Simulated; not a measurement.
## Energy ranking of WBr2F2 structures

All numbers below come from DFT PBE, scalar-relativistic, plane waves, PAW. All cells share a 420 eV cutoff and Γ-centred k meshes spaced at most about 0.3 Å⁻¹ (about 0.25 or finer for metals, 2π included). Spin is collinear in cells that carry moments; the others ran without spin or lost their moments.

Energies over the elements count from the elements' standard structures at the same level (F₂ as a molecule), with no fitted energy shifts. The references include crystalline Br.

Temperature and zero-point effects are left out. The comparison covers the computed candidates alone. For metals, differences of a few meV/atom aren't resolved. No dispersion correction is applied, so the spacing and binding between layers, chains or molecules are poorly described (P-3m1 at 19.7 Å³/atom, P-3m1 at 19.1 Å³/atom, I4/mmm at 15.3 Å³/atom), and this can change margins and order among such cells. Spin–orbit coupling, which can matter for W, is left out. A magnetic state wasn't ruled out in cells without spin, among them I4/mmm at 19.7 Å³/atom. The reference form of Br is held partly by dispersion forces, which this level lacks. Another magnetic order may lie lower.

Invented guesses were relaxed alike, and ends that match in structure, energy and magnetic state were merged. ΔE counts from the first row. Coordination counts Br or F atoms around W (for each partner element, those within 1.25 times its shortest distance or 1.15 times the sum of covalent radii, where it is the nearest in units of that sum or under 1.3; a plus sign parts groups by distance over the sum of covalent radii). The ends were matched against large subsets of the Crystallography Open Database and the Materials Project, so a missing match doesn't prove that a structure is unreported.

| # | reached from | type and space group | atoms | Å³/atom | coordination | ΔE (meV/atom) | gap on mesh (eV) | moments | in databases |
| --- | --- | --- | --- | --- | --- | --- | --- | --- | --- |
| 1 | Gd2CCl2 type (P-3m1) | P-3m1 (No. 164) | 5 | 19.7 | W 12 | 0 | 0.00 | parallel, 1.1 μB | no match |
| 2 | BaMg2Si2 type (I4/mmm) | I4/mmm (No. 139) | 5 | 19.7 | W 2+8 | 8 | 0.00 | none | no match |
| 3 | Sr2ZnAs2 type (P-6m2) | P-6m2 (No. 187) | 5 | 17.4 | W 5+6 | 221 | 0.00 | parallel, 1.3 μB | no match |
| 4 | MgAl2C2 type (P-3m1) | P-3m1 (No. 164) | 5 | 19.1 | W 6 | 341 | 0.00 | parallel, 1.6 μB | no match |
| 5 | EuFe2As2 type (Fmmm), changed on relaxing | I4/mmm (No. 139) | 5 | 15.3 | W 8 | 634 | 0.00 | parallel, 0.5 μB | no match |

The lowest: Space group P-3m1 (No. 164), trigonal, a = 3.716 Å, c = 8.251 Å. W has 6 F at 2.19 Å and 6 Br at 3.19 Å; around Br lie 4 F at 2.82–2.87 Å and 3 W at 3.19 Å; around F lie 3 W at 2.19 Å, 3 F at 2.33 Å and 4 Br at 2.82–2.87 Å. Its energy over the elements is −0.47 eV/atom. Whether it is stable depends on the other phases of the system, which aren't compared here. An observed structure of this formula, if there is one, may be missing.

```cif
data_structure
_symmetry_space_group_name_H-M 'P-3m1'
_symmetry_Int_Tables_number 164
_cell_length_a 3.7159
_cell_length_b 3.7159
_cell_length_c 8.2513
_cell_angle_alpha 90.000
_cell_angle_beta 90.000
_cell_angle_gamma 120.000
_cell_volume 98.67
loop_
_atom_site_label
_atom_site_type_symbol
_atom_site_symmetry_multiplicity
_atom_site_Wyckoff_symbol
_atom_site_fract_x
_atom_site_fract_y
_atom_site_fract_z
_atom_site_occupancy
W1 W 1 b 0.00000 0.00000 0.50000 1
Br1 Br 2 d 0.33333 0.66667 0.78646 1
F1 F 2 d 0.33333 0.66667 0.44423 1
```

The second: Space group I4/mmm (No. 139), tetragonal, a = 5.603 Å, c = 6.289 Å. W has 2 F at 1.85 Å and 8 Br at 3.21 Å; Br is surrounded by 4 F at 2.81 Å, 2 Br at 3.14 Å and 4 W at 3.21 Å; F has 1 W at 1.85 Å, 1 F at 2.60 Å and 4 Br at 2.81 Å. Counting Br or F atoms around W, the first has W 12 and the second has W 2+8. Cells relaxed within their symmetry can be saddle points. Some structure types and database cells were kept out of the candidates from the start, so a known form may be missing.
